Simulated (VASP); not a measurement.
# SiGe in VASP: notebook, part 2 of 2

VASP 6.6.1.

### 4 Single point, PBE+D3(BJ)

INCAR reads:

```
  PREC = Accurate
  ENCUT = 520
  EDIFF = 1E-7
  ISMEAR = 0
  SIGMA = 0.1
  LREAL = F
  LASPH = T
  NELM = 100
  ALGO = Fast
  ISIF = 2
  LWAVE = F
  LCHARG = F
  LDIPOL = T
  IDIPOL = 3
  DIPOL = 0.5 0.5 0.500
  GGA = PE
  IVDW = 12
  NBANDS = 26
```

KPOINTS reads:

```
regular mesh
0
Gamma
  12 12 1
```

POSCAR reads:

```
SiGe
1.0
    3.9205605378      0.0000000000      0.0000000000
   -1.9602802689      3.3953050228      0.0000000000
    0.0000000000      0.0000000000     34.9528830653
Si Ge
2 2
Direct
    0.3333333333      0.6666666667      0.4730337464
    0.3333333333      0.6666666667      0.5544182676
    0.6666666667      0.3333333333      0.4444122119
    0.6666666667      0.3333333333      0.5281357742
```

Potentials or basis: VASP PAW PBE potentials, release 64 (Si, Ge_d).

Launch:

```sh
cat potpaw_PBE.64/Si/POTCAR potpaw_PBE.64/Ge_d/POTCAR > POTCAR
mpirun -np 1 vasp_std > vasp.out
```

OUTCAR:

```text
PREC = Accurate
   ENCUT = 520
   EDIFF = 1E-7
   ISMEAR = 0
   LREAL = F
   LASPH = T
   NELM = 100
   ISIF = 2
   GGA = PE
   IVDW = 12
 IVDW          = 12

 ion  position               nearest neighbor table
   1  0.333  0.667  0.473-   3 2.47   3 2.47   3 2.47   2 2.84   4 2.97   4 2.97   4 2.97
   2  0.333  0.667  0.554-   4 2.44   4 2.44   4 2.44   1 2.84
   3  0.667  0.333  0.444-   1 2.47   1 2.47   1 2.47
   4  0.667  0.333  0.528-   2 2.44   2 2.44   2 2.44   1 2.97   1 2.97   1 2.97

  LATTYP: Found a hexagonal cell.
 ALAT       =     3.9205605378
[... 756 lines left out ...]
  -------------------------------------------------------------------------------------
  Total      -0.98828    -0.98828     0.00038    -0.00000     0.00000    -0.00000
  in kB      -3.40314    -3.40314     0.00130    -0.00000     0.00000    -0.00000
  external pressure =       -2.27 kB  Pullay stress =        0.00 kB

 VOLUME and BASIS-vectors are now :
 -----------------------------------------------------------------------------
  energy-cutoff  :      520.00
  volume of cell :      465.28
      direct lattice vectors                 reciprocal lattice vectors
     3.920560538  0.000000000  0.000000000     0.255065568  0.147262174  0.000000000
    -1.960280269  3.395305023  0.000000000     0.000000000  0.294524349  0.000000000
     0.000000000  0.000000000 34.952883065     0.000000000  0.000000000  0.028609943

 POSITION                                       TOTAL-FORCE (eV/Angst)
 -----------------------------------------------------------------------------------
     -0.00000      2.26354     16.53389        -0.000000     -0.000000     -0.001158
     -0.00000      2.26354     19.37852        -0.000000      0.000000     -0.007626
      1.96028      1.13177     15.53349        -0.000000      0.000000     -0.006926
      1.96028      1.13177     18.45987         0.000000      0.000000      0.015710
 -----------------------------------------------------------------------------------
    total drift:                               -0.000001      0.000000     -0.002413

  FREE ENERGIE OF THE ION-ELECTRON SYSTEM (eV)
  ---------------------------------------------------
  free  energy   TOTEN  =       -18.8755980814 eV

  energy  without entropy=      -18.8719584253  energy(sigma->0) =      -18.87377825

 vacuum level on the upper side and lower side of the slab         1.897         1.755
```

OSZICAR:

```text
N       E                     dE             d eps       ncg     rms          rms(c)
DAV:   1     0.220672145103E+03    0.22067E+03   -0.16383E+04  1140   0.133E+03
DAV:   2     0.745733161877E+01   -0.21321E+03   -0.20733E+03  1340   0.267E+02
DAV:   3    -0.172412539465E+02   -0.24699E+02   -0.24562E+02  1524   0.115E+02
DAV:   4    -0.181566750047E+02   -0.91542E+00   -0.91446E+00  1294   0.268E+01
[... 16 lines left out ...]
RMM:  21    -0.179409982814E+02   -0.24445E-05   -0.80554E-08   971   0.160E-03    0.976E-05
RMM:  22    -0.179409992692E+02   -0.98787E-06   -0.48454E-08   913   0.140E-03    0.276E-05
RMM:  23    -0.179409995062E+02   -0.23698E-06   -0.21718E-08   806   0.117E-03    0.408E-05
RMM:  24    -0.179409996214E+02   -0.11514E-06   -0.24538E-09   723   0.112E-03    0.176E-05
RMM:  25    -0.179409996697E+02   -0.48365E-07   -0.32161E-08   740   0.131E-03
   1 F= -.18875598E+02 E0= -.18873778E+02  d E =-.363966E-02
```

stdout:

```text
POSCAR found type information on POSCAR SiGe
 POSCAR found :  2 types and       4 ions
 scaLAPACK will be used
 LDA part: xc-table for (Slater+PW92), standard interpolation
 POSCAR, INCAR and KPOINTS ok, starting setup
 FFT: planning ... GRIDC
 FFT: planning ... GRID_SOFT
 FFT: planning ... GRID
 WAVECAR not read
 entering main loop
 num prob RMM:  18    -0.179409765389E+02   -0.12607E-04   -0.41397E-07  1050   0.345E-03    0.701E-04
 num prob RMM:  20    -0.179409958369E+02   -0.42154E-05   -0.13723E-07   967   0.199E-03    0.111E-04
 num prob  num prob RMM:  21    -0.179409982814E+02   -0.24445E-05   -0.80554E-08   971   0.160E-03    0.976E-05
 num prob  num prob RMM:  22    -0.179409992692E+02   -0.98787E-06   -0.48454E-08   913   0.140E-03    0.276E-05
 num prob RMM:  24    -0.179409996214E+02   -0.11514E-06   -0.24538E-09   723   0.112E-03    0.176E-05
 num prob RMM:  25    -0.179409996697E+02   -0.48365E-07   -0.32161E-08   740   0.131E-03
```

Run time: 15 min. Hardware: 1 thread of Intel Xeon Platinum 8375C at 2.90GHz (Ice Lake), shared host; peak memory 0.62 GiB.

What came out:

- Free energy: -18.8756 eV
- Largest force: 0.016 eV/Å
- Band gap on the k mesh: none (metal or under the smearing width)
- Dispersion energy per atom: -0.234 eV

Forces in eV/Å, atoms in the order of the input:
```
Si   0.000  0.000 -0.001
Si   0.000  0.000 -0.008
Ge   0.000  0.000 -0.007
Ge   0.000  0.000  0.016
```

Levels at points of the mesh, in eV from the Fermi level:
| k point | band 14 | band 15 | band 16 | band 17 | band 18 | band 19 | band 20 | band 21 | band 22 | band 23 |
| --- | --- | --- | --- | --- | --- | --- | --- | --- | --- | --- |
| (0.00, 0.00, 0.00) | -1.88 | -1.13 | -1.13 | -0.05 | 0.44 | 0.44 | 1.64 | 2.78 | 2.88 | 2.88 |
| (0.50, 0.00, 0.00) | -6.15 | -2.89 | -2.72 | -1.29 | -1.06 | -0.20 | 1.79 | 2.25 | 2.40 | 4.61 |

### 5 Overview

| cell | further INCAR settings | gap on the mesh (eV) | largest force (eV/Å) |
| --- | --- | --- | --- |
| P3m1, 186.36 Å³/atom | ALGO = Fast; EDIFF = 1e-07; NBANDS = 16 | 0.01 | 0.01 |
| P3m1, 186.33 Å³/atom | ALGO = Fast; EDIFF = 1e-06; NBANDS = 16 | 0.00 | 0.27 |
| P3m1, 116.32 Å³/atom | ALGO = Fast; EDIFF = 1e-07; NBANDS = 26 | none | 0.02 |

Alike in all rows: task single point; level PBE+D3(BJ); potentials or basis VASP PAW PBE potentials, release 64 (Si, Ge_d); no spin polarisation; k mesh 12 × 12 × 1; cutoff (eV) 520; smearing gaussian 0.1 eV.

On the cell as given the gap runs from zero (PBE+D3(BJ)) to 0.01 eV (PBE+D3(BJ)).

Absolute energies hang on the potentials; compare differences alone.
